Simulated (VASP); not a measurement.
Set up this calculation in VASP 6.6.1, as the native input.

| Item | Value |
| --- | --- |
| Task | work function |
| Functional | PBE0 |
| Potentials or basis | VASP PAW PBE potentials, release 64 (P) |
| Cutoff | 520 eV |
| k mesh | 6 × 4 × 1 |
| Occupations | gaussian, width 0.03 eV |
| Spin | no spin polarisation |
| Grid for exact exchange (PRECFOCK) | Fast |
| Exchange at q = 0 | default |
| Dipole correction | yes |
| Further INCAR settings | ALGO = Normal; EDIFF = 1e-06 |

P, a sheet with vacuum:

```
P
1.0
     3.28280    0.00000    0.00000
     0.00000    4.30208    0.00000
     0.00000    0.00000   18.10000
P
4
Direct
  0.00000 0.07795 0.44128
  0.50000 0.42205 0.44128
  0.50000 0.57795 0.55872
  0.00000 0.92205 0.55872
```

The cell was built by a generator and needn't be a form met in nature.

The input as run:

POSCAR

```
P                                       
1.0
    3.2827992506      0.0000000000      0.0000000000
    0.0000000000      4.3020837436      0.0000000000
    0.0000000000      0.0000000000     18.1000000000
  P             
     4
Direct
     0.0000000000000000    0.0779496792134227    0.4412843056180027
     0.5000000000000000    0.4220503207865772    0.4412843056180027
     0.5000000000000000    0.5779496792134228    0.5587156943819971
     0.0000000000000000    0.9220503207865772    0.5587156943819971
```

INCAR.step1

```
  PREC = Accurate
  ENCUT = 520
  EDIFF = 1E-5
  ISMEAR = 0
  SIGMA = 0.03
  LREAL = False
  LASPH = True
  NELM = 100
  ALGO = Normal
  ISIF = 2
  LWAVE = True
  LDIPOL = True
  IDIPOL = 3
  DIPOL = 0.5 0.5 0.500
  GGA = PE
  KPAR = 4
```

INCAR.step2

```
  PREC = Accurate
  ENCUT = 520
  EDIFF = 1E-6
  ISMEAR = 0
  SIGMA = 0.03
  LREAL = False
  LASPH = True
  NELM = 100
  ALGO = Normal
  ISIF = 2
  LWAVE = False
  LCHARG = True
  LDIPOL = True
  IDIPOL = 3
  DIPOL = 0.5 0.5 0.500
  GGA = PE
  LHFCALC = True
  AEXX = 0.25
  PRECFOCK = Fast
  LVHAR = True
  LVACPOTAV = True
  ISTART = 1
  KPAR = 4
```

KPOINTS

```
Automatic mesh
0
Gamma
  6 4 1
```

Potentials or basis: VASP PAW PBE potentials, release 64 (P).

The run is started by

```console
$ cat potpaw_PBE.64/P/POTCAR > POTCAR
$ cp INCAR.step1 INCAR
$ mpirun -np 4 vasp_std > vasp.out
$ cp INCAR.step2 INCAR
$ mpirun -np 4 vasp_std > vasp.out
```

It gave:

```yaml
Largest_force: 0.316 eV/Å
Band_gap_on_the_k_mesh: 1.97 eV, direct
Ionisation_potential_of_the_upper_face: 5.55 eV
```

Caveat: the PAW data sets were made with another functional, which shifts forces and pressure a little.

Run time: 60 s on 4 MPI ranks on Intel(R) Xeon(R) Platinum 8488C (Sapphire Rapids), on a shared host, peak memory 0.31 GiB a rank.
